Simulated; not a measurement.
The calculation used DFT PBE, scalar-relativistic, plane waves, PAW. Several structures of NbInS₄ were relaxed, and the powder pattern of one of them was computed from 10° to 70° in 2θ (λ = 1.5406 Å; lines under 1 % are left out).

Cu Kα1 powder pattern (kinematic, no thermal factors).
```tsv
2θ (°)	relative intensity
13.01	100
26.19	2
29.28	13
31.46	1
34.82	56
39.73	3
40.77	26
42.97	20
44.09	36
49.10	2
53.88	5
55.64	5
58.23	4
59.02	8
60.72	7
67.23	3
68.99	2
69.71	8
```

Problem. Which structure gives it?
A.

Space group P6/mmm (No. 191). a = 4.507 Å, b = 4.507 Å, c = 6.228 Å, α = 90.00°, β = 90.00°, γ = 120.00°
```tsv
atom	site	symmetry	x	y	z
Nb	1b	6/mmm	0.0000	0.0000	0.5000
In	1a	6/mmm	0.0000	0.0000	0.0000
S	4h	3m.	0.3333	0.6667	0.6929
```

B.

Space group P4/mmm (No. 123). a = 3.128 Å, b = 3.128 Å, c = 13.601 Å, α = 90.00°, β = 90.00°, γ = 90.00°
```tsv
atom	site	symmetry	x	y	z
Nb	1d	4/mmm	0.5000	0.5000	0.5000
In	1a	4/mmm	0.0000	0.0000	0.0000
S	2g	4mm	0.0000	0.0000	0.6067
S	2h	4mm	0.5000	0.5000	0.1233
```

C.

Space group P-3m1 (No. 164). a = 3.494 Å, b = 3.494 Å, c = 12.909 Å, α = 90.00°, β = 90.00°, γ = 120.00°
| atom | site | symmetry | x | y | z |
| --- | --- | --- | --- | --- | --- |
| Nb | 1a | -3m. | 0.0000 | 0.0000 | 0.0000 |
| In | 1b | -3m. | 0.0000 | 0.0000 | 0.5000 |
| S | 2d | 3m. | 0.6667 | 0.3333 | 0.6269 |
| S | 2d | 3m. | 0.6667 | 0.3333 | 0.1153 |

Solution. B. Its strongest line, at 2θ = 13.01°, has d = λ/(2 sin θ) = 6.801 Å and is the (0 0 2) reflection of the conventional P4/mmm cell with a = 3.128 Å, c = 13.601 Å. The others have their strongest lines at 36.9° (A); 13.7° (C).

The cells needn't be stable.
